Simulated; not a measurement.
# Calculated with an electronic-structure code: CdGa2Se4, settings compared

Launch command:

```bash
dft run input.yaml --threads 1 --pin off --max-ram 2560MiB --backend cpu --events-out ev --progress --plain --runs-dir out
```

input.yaml:

```yaml
crystal:
  lattice:
    - [0.0, 5.786338, 0.0]
    - [5.786338, 0.0, 0.0]
    - [2.893169, 2.893169, -5.6078]
  atoms:
    - { symbol: Cd, position: [0.0, 0.0, 0.0] }
    - { symbol: Ga, position: [0.75, 0.25, 0.5] }
    - { symbol: Ga, position: [0.5, 0.5, 0.0] }
    - { symbol: Se, position: [0.395, 0.405, 0.73] }
    - { symbol: Se, position: [0.595, 0.125, 0.27] }
    - { symbol: Se, position: [0.875, 0.865, 0.73] }
    - { symbol: Se, position: [0.135, 0.605, 0.27] }
  symmetry: { tolerance: 0.0003 }
kpoints:
  mp_grid: { grid: [4, 4, 4], shift: [0, 0, 0] }
magnetization:
  spin_polarized: false
scf:
  occupations: { method: methfessel_paxton, width: 0.0344 }
hamiltonian:
  pseudopotentials: { kind: paw }
  xc: r2scan
basis:
  ecutwfc: 500
output:
  forces: true
  stress: true
  eigenvalues: true
```

Origin of the cell: a known structure type with other elements, at an estimated volume, so it need not be a known compound.

Output of this run (shortened):

```
Pseudopotentials: kind: paw
Pseudopotential: Cd, paw, valence charge 20, recommended cutoff 500 eV (meta_gga), Cd.paw
Pseudopotential: Ga, paw, valence charge 13, recommended cutoff 500 eV (meta_gga), Ga.paw
Pseudopotential: Se, paw, valence charge 16, recommended cutoff 500 eV (meta_gga), Se.paw
Functional definition: r2SCAN
  exchange = r2scan_x(k0 = k0, k1 = k1, a1 = a1)
  correlation = r2scan_c
Crystal: 7 atoms, lattice volume = 187.759 Å³
Basis set: ecut = 500 eV, 4805 PW (Γ), exchange–correlation on 180×180×216 points (64 copies of the dense FFT grid, shifted against one another)
Bands: 66, of which v1, the nominal top of the filled ones, is band 55 counted from 1 (54 counted from 0)
Symmetry: 4 space group operations
[… 11 lines left out …]
Initial density: superposition of atomic densities (neutral atoms: chi_scale 0, normalization atom), corrected by the library's trained network
Functional: x = r2scan, c = r2scan; τ floored in thin density (d = 2e-4 eV/Å³)
SCF iter   1: F=—  HF=-37766.406998 eV  Δρ=6.66e-3  dr2=4.67e-2  dr2_τ=2.65e-2  defer=2
SCF iter   2: F=—  HF=-37766.426194 eV  S|Δr|=    0.00e0  Δρ=2.70e-3  dr2=1.08e-2  dr2_τ=6.20e-4  defer=60
SCF iter   3: F=—  HF=-37766.426998 eV  S|Δr|=    0.00e0  Δρ=1.44e-3  dr2=2.17e-3  dr2_τ=9.04e-5  defer=32
SCF iter   4: F=—  HF=-37766.427173 eV  S|Δr|=    0.00e0  Δρ=2.46e-4  dr2=1.16e-4  dr2_τ=5.01e-6  defer=32
SCF iter   5: F=—  HF=-37766.427205 eV  S|Δr|=    0.00e0  Δρ=1.06e-4  dr2=2.08e-5  dr2_τ=5.40e-7  defer=32
SCF iter   6: F=—  HF=-37766.427155 eV  S|Δr|=    0.00e0  Δρ=2.21e-5  dr2=1.42e-6  dr2_τ=2.85e-8  defer=32
SCF iter   7: F=—  HF=-37766.427155 eV  S|Δr|=    0.00e0  Δρ=1.07e-5  dr2=1.73e-7  dr2_τ=1.10e-8  defer=32
SCF iter   8: F=-37766.427155 eV  HF=-37766.427155 eV  S|Δr|=    0.00e0  Δρ=2.87e-6  dr2=1.51e-8  dr2_τ=3.32e-10
SCF 1 converged in 8 iterations: F = -37766.427155 eV  dr2 = 1.51e-8
SCF converged after 8 iterations
Stability not checked: this state was not tested for a lower state beside it, because cold or Methfessel-Paxton smearing, or corrected tetrahedra, fill the levels in a way that the test cannot read (fill_not_monotonic; […]
Free energy (F): -37766.427155 eV
Harris-Foulkes:  -37766.427155 eV  (|F-HF|=9.68e-9)
Internal energy: -37766.427155 eV  (E = F + TS)
E sigma→0 (E₀):  -37766.427155 eV
Fermi energy:    6.788796 eV
--- Per-component energies (eV) ---
  E_band       = -2374.511019
  E_kinetic    = 1206.958049
  E_local      = -18675.449526  (includes V_loc(G=0)·N_el)
  E_nonlocal   = -1489.128249
  E_hartree    = 8957.524237
  E_xc         = -683.593912
  E_vxc        = -784.233987  (∫ρ·V_xc dr)
  E_paw        = -15818.695442  (= ΣΔE_a)
  E_vpaw       = -591.950654  (= ΣTr[D̂ρ^β])
  E_aug_tail   = -0.000920  (compensation charges beyond the density's cutoff)
  E_vtau       = 44.243141  (kinetic-family band-sum trace: ∫τ·v_τ [+ j·A + Jᵃ·Aᵃ] dr)
  E_ewald      = -11255.111401
  E_core_change = -8.929991  (= ΣΔE_core)
  E_smearing   = 0.000000  (= −TS)
  Σ components = -37766.427155   (vs F -37766.427155, Δ=0.00e0)
--- Forces (eV/Å), atoms counted from 1 ---
[… 2 lines left out …]
  atom   3  Ga    -0.000000    -0.000000     0.000000
  atom   4  Se     0.043987     0.242943     0.091930
  atom   5  Se     0.242943    -0.043987    -0.091930
  atom   6  Se    -0.043987    -0.242943     0.091930
  atom   7  Se    -0.242943     0.043987    -0.091930
  max |Σ_I F_I| component: 4.16e-17 eV/Å
--- Stress (GPa, compression-positive) ---
       -1.120321       0.000001      -0.000000
       -0.000001      -1.120321       0.000000
       -0.000000       0.000000      -1.816110
  P = ⅓ Tr σ = -1.3523 GPa (-13.523 kbar)
```

The same input was run again with these changes:

1. `basis.ecutrho_ratio` default → 8; `basis.xc_grid` default → 1
2. `magnetization` { spin_polarized: false } → { spin_polarized: true } (starts: small); `basis.ecutwfc` 500 → "550 eV"; typed moments: Cd1 0.2, Ga2 0.2, Ga3 0.2, Se4 0.2, Se5 0.2, Se6 0.2, Se7 0.2
3. `basis.ecutwfc` 500 → "600 eV"; `scf.eigensolver.kind` default → davidson; `scf.n_extra_bands` default → 2
4. `basis.ecutwfc` 500 → "80 eV"; `scf.max_iter` default → 100

| run | end | SCF iterations | P (GPa) | max force component (eV/Å) | moment (μB) | ΔE(σ→0) (meV/atom) |
| --- | --- | --- | --- | --- | --- | --- |
| base | converged | 8 | -1.35 | 0.243 | – | 0 |
| 1 | converged | 8 | -1.35 | 0.243 | – | 0.00 |
| 2 | converged | 14 | -1.35 | 0.243 | 0.00 | -0.45 |
| 3 | converged | 8 | -1.35 | 0.243 | – | -0.63 |
| 4 | converged | 10 | -56.01 | 30.221 | – | 372433.21 |

Energies are compared only where functional, datasets, charge and starting cell are the same.

Not properties of the system: run 4 (a cutoff far too low).

Run 2: a starting moment was lost.
Run 4: the cutoff lies below the datasets' advice; the k mesh is coarse if the cell is a metal.

Time of the base run: 33 s on 1 thread of Arm Neoverse V2, on a shared host, peak memory 0.89 GiB, from the program's own first density.
